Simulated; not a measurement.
Computed with DFT PBE, scalar-relativistic, plane waves, PAW. Settings: cutoff 420 eV, Γ-centred meshes spaced at most about 0.3 Å⁻¹, and about 0.25 Å⁻¹ or finer for metals (2π included), Gaussian smearing. Cells run with spin keep no moment; the others have no spin polarisation.

Temperature and zero-point effects are left out.

Question: Which of these relaxed structures of ZrTi3C2 is the lowest in energy?
1.

Space group P4/mmm (No. 123). a = 4.322 Å, b = 4.322 Å, c = 4.464 Å, α = 90.00°, β = 90.00°, γ = 90.00°
```
atom  site  symmetry       x       y       z
  Zr    1a     4/mmm  0.0000  0.0000  0.0000
  Ti    2e      mmm. 0.0000  0.5000  0.5000
  Ti    1c     4/mmm  0.5000  0.5000  0.0000
   C    1b     4/mmm  0.0000  0.0000  0.5000
   C    1d     4/mmm  0.5000  0.5000  0.5000
```

2.

Space group Cmmm (No. 65). a = 5.681 Å, b = 9.509 Å, c = 3.136 Å, α = 90.00°, β = 90.00°, γ = 90.00°
| atom | site | symmetry | x | y | z |
| --- | --- | --- | --- | --- | --- |
| Zr | 2b | mmm | 0.5000 | 0.0000 | 0.0000 |
| Ti | 4i | m2m | 0.5000 | 0.2750 | 0.0000 |
| Ti | 2d | mmm | 0.0000 | 0.0000 | 0.5000 |
| C | 4f | ..2/m | 0.2500 | 0.2500 | 0.5000 |

3.

Space group P6/mmm (No. 191). a = 5.512 Å, b = 5.512 Å, c = 3.082 Å, α = 90.00°, β = 90.00°, γ = 120.00°
```
atom  site  symmetry       x       y       z
  Zr    1a     6/mmm  0.0000  0.0000  0.0000
  Ti    3g       mmm  0.5000  0.0000  0.5000
   C    2c      -6m2  0.3333  0.6667  0.0000
```

4.

Space group P6/mmm (No. 191). a = 5.804 Å, b = 5.804 Å, c = 2.914 Å, α = 90.00°, β = 90.00°, γ = 120.00°
| atom | site | symmetry | x | y | z |
| --- | --- | --- | --- | --- | --- |
| Zr | 1b | 6/mmm | 0.0000 | 0.0000 | 0.5000 |
| Ti | 3g | mmm | 0.5000 | 0.0000 | 0.5000 |
| C | 2c | -6m2 | 0.3333 | 0.6667 | 0.0000 |

Answer: 1. The next of these, cell 3, lies 110 meV/atom higher. Counting C atoms around Ti and Zr (those within 1.25 times the shortest such distance or 1.15 times the sum of covalent radii, 1.27 where that leaves under three; the shortest distance is added where it exceeds 1.18 times the sum of covalent radii; a slash parts the counts of unlike sites): cell 1 has Zr 2, Ti 2/4; cell 3 has Zr 6 from 3.2 Å, Ti 4; cell 4 has Zr 12 from 3.7 Å, Ti 4; cell 2 has Zr 8 from 3.2 Å, Ti 4. All come from invented guesses.

Cells relaxed within their symmetry can be saddle points. Some candidate types were left out of the draw beforehand, so a known form may be missing.
